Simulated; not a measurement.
All numbers below come from DFT PBE, scalar-relativistic, plane waves, PAW. Settings: cutoff 420 eV, Γ-centred meshes spaced at most about 0.3 Å⁻¹, and about 0.25 Å⁻¹ or finer for metals (2π included), Gaussian smearing. No spin polarisation.

Each guess is relaxed in cell and atoms at zero pressure, on a coarse mesh first where it starts far from rest and then on a converged one. The steps can't lower the symmetry of the start, but it can rise. Energies are static (0 K, no zero-point motion).

Two unrelaxed guesses for In₂GeO₃:

A.

```
CELL_PARAMETERS angstrom
3.55046 0.00000 0.00000
0.00000 3.55046 0.00000
0.00000 0.00000 7.82200
ATOMIC_POSITIONS crystal
In 0.00000 0.50000 0.73150
In 0.50000 0.00000 0.26850
Ge 0.00000 0.00000 0.00000
O 0.00000 0.50000 0.38350
O 0.50000 0.00000 0.61650
O 0.50000 0.50000 0.00000
```

B.

```
CELL_PARAMETERS angstrom
4.41096 0.00000 0.00000
0.00000 4.41096 0.00000
0.00000 0.00000 4.90340
ATOMIC_POSITIONS crystal
In 0.00000 0.50000 0.50000
In 0.50000 0.00000 0.50000
Ge 0.50000 0.50000 0.50000
O 0.00000 0.00000 0.71149
O 0.00000 0.00000 0.28851
O 0.50000 0.50000 0.00000
```

Question: Which guess leads to the lower structure, and by how much?

Answer: A ends lower, by 0.65 eV/atom. A: P-4m2 at 16.4 Å³/atom → P-4m2 at 13.9 Å³/atom; B: P4/mmm at 15.9 Å³/atom → P4/mmm at 18.9 Å³/atom. The shortest distance is 2.27 Å (Ge–O) in the end of A and 1.42 Å (O–O) in the end of B. The end of B holds O–O pairs (shortest 1.42 Å, as in peroxide); in the end of A the shortest O–O distance is 2.87 Å. End of A. Conventional cell: a = 3.215 Å, c = 8.041 Å. In is surrounded by 5 O at 2.28–2.33 Å; Ge is surrounded by 4 O at 2.27 Å; around O on a site of symmetry 2mm lie 5 In at 2.28–2.33 Å; 1 more site not described. End of B. Conventional cell: a = 5.396 Å, c = 3.897 Å. In is surrounded by 2 Ge at 2.70 Å and 4 O at 2.79 Å; around Ge lie 2 O at 1.95 Å and 4 In at 2.70 Å; O on a site of symmetry 4mm is surrounded by 1 O at 1.42 Å, 1 O at 2.48 Å and 4 In at 2.79 Å; 1 more site not described.

Ends held by symmetry can be saddle points. Neither end is the lowest form computed: that has space group Cmc2_1 (No. 36) and lies 0.37 eV/atom below the better end. Some candidate types were left out of the draw beforehand, so a known form may be missing.
